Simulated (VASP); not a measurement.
**CsBi: equation of state with PBE**

CsBi:

```
CELL_PARAMETERS angstrom
3.87482 0.00000 0.00000
-1.93741 3.35569 0.00000
0.00000 0.00000 6.54002
ATOMIC_POSITIONS crystal
Cs 0.00000 0.00000 0.50000
Bi 0.66667 0.33333 0.00000
```

The cell was built by a generator and needn't be a form met in nature.

```
Program                : VASP 6.6.1
Task                   : equation of state
Functional             : PBE
Potentials or basis    : VASP PAW PBE potentials, release 64 (Cs_sv, Bi_d)
Cutoff                 : 520 eV
k mesh                 : 8 × 8 × 4
Occupations            : fermi-dirac, width 0.05 eV
Spin                   : no spin polarisation
Further INCAR settings : ALGO = Normal; EDIFF = 1e-07; NBANDS = 19
```

```yaml
Equilibrium_volume: 42.58 Å³/atom
Bulk_modulus_at_fixed_shape_and_positions: 18.5 GPa
Pressure_derivative_of_the_bulk_modulus: 4.8
```

Energy against volume, from the lowest point:
```
volume (Å³/atom)  energy (meV/atom)
          39.968              10.41
          40.818               4.54
          41.669               1.16
          42.519               0.00
          43.369               0.82
          44.220               3.38
          45.070               7.53
```

All runs of the series together: 4.8 min on 1 thread of Intel(R) Xeon(R) 6975P-C (Granite Rapids), on a shared host.

Caveat: the cell was scaled at fixed shape and fractional positions, which overstates the stiffness of a crystal with free parameters, most of all of layers and chains.
